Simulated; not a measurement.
# Structures of LiHg2: which is lowest?

Plane-wave DFT with scalar-relativistic PAW potentials, cutoff 420 eV, Γ-centred meshes chosen by cell and gap, Gaussian smearing with energies taken to zero width. Every cell was relaxed (cell and atoms) in a run of its own, within the symmetry of its start. Functional: PBE.

Relaxed structures (starts from databases or built by putting these elements on another compound's sites):
A. P6/mmm, 3 atoms in the computed cell, a = 4.977 Å, c = 3.120 Å; sites (symmetry × multiplicity) Li 6/mmm × 1, Hg -6m2 × 2; start: built
B. Fd-3m, 6 atoms in the computed cell, a = 8.408 Å; sites (symmetry × multiplicity) Li -43m × 8, Hg .-3m × 16; start: built

**Question.** Rank them by energy. Could pressure change the order?

**Answer.**
| structure | group | E − E(lowest) (meV/atom) | V (Å³/atom) | gap on mesh (eV) |
| --- | --- | --- | --- | --- |
| A | P6/mmm | 0.0 | 22.30 | 0.00 |
| B | Fd-3m | 160 | 24.77 | 0.00 |

A is lowest, 160 meV/atom under B. The lowest is also the densest of these, so pressure wouldn't bring one of the others in at first order. Other structures may lie lower than all of these, and vibrations aren't counted.

Spin-orbit coupling is left out, which matters for the bands of heavy elements.

Cost: of two timed runs behind this (PBE cell relaxation; inputs of 3 to 6 atoms), the shorter needed 45 s of wall time and the longer 62 s, on one thread of Arm Neoverse V1. Launch command: `dft run input.yaml --threads 1 --pin off --max-ram 2560MiB --backend cpu --events-out ev --progress --plain --runs-dir out`. The hosts were shared with other jobs. The program was a development build.
